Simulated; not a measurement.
VN, DFT, PBE, PAW with the program's default frozen-core files, scalar-relativistic, run on 1 thread of Arm Neoverse V1 on a shared host.

The cell was built from the zincblende type and relaxed in the same program; it needn't be a known or the stable phase. The listed cell was then made from it by scaling, straining or moving an atom.

Command: `dft run input.yaml --threads 1 --pin off --max-ram 3072MiB --backend cpu --events-out ev --progress --plain --runs-dir out`

```yaml
crystal:
  lattice:
    - [0.0, 2.2506867429, 2.2506867429]
    - [2.2506867429, 0.0, 2.2506867429]
    - [2.2506867429, 2.2506867429, 0.0]
  atoms:
    - { symbol: V, position: [0.0, 0.0, 0.0], spin: 1.5 }
    - { symbol: "N", position: [0.25, 0.25, 0.25] }
magnetization:
  spin_polarized: true
kpoints:
  mp_grid: { grid: [13, 13, 13] }
scf:
  occupations: { method: fermi_dirac, width: 0.03 }
hamiltonian:
  xc: pbe
  pseudopotentials: { kind: paw }
output:
  forces: true
  stress: true
  eigenvalues: true
  efg: { contact_densities: true }
  write_density: true
  write_potential: true
  elf: true
  volumetric_format: npy
```

Task: How large is the problem that the program sets up?

Result: 84 irreducible k-points, 459 plane waves at Γ, 14 bands.

Task: About how long does it take?

Result: 12 s of wall time for 10 SCF iterations. Times on shared machines scatter by tens of per cent.

Task: And the same cell and mesh by LAPW (all electrons), asked for forces, stress, eigenvalues, on the same hardware?

Result: 120 s.

Task: And the same cell and mesh by all-electron PAW (datasets made for this crystal), asked for forces, stress, eigenvalues, efg, on the same hardware?

Result: 42 s.
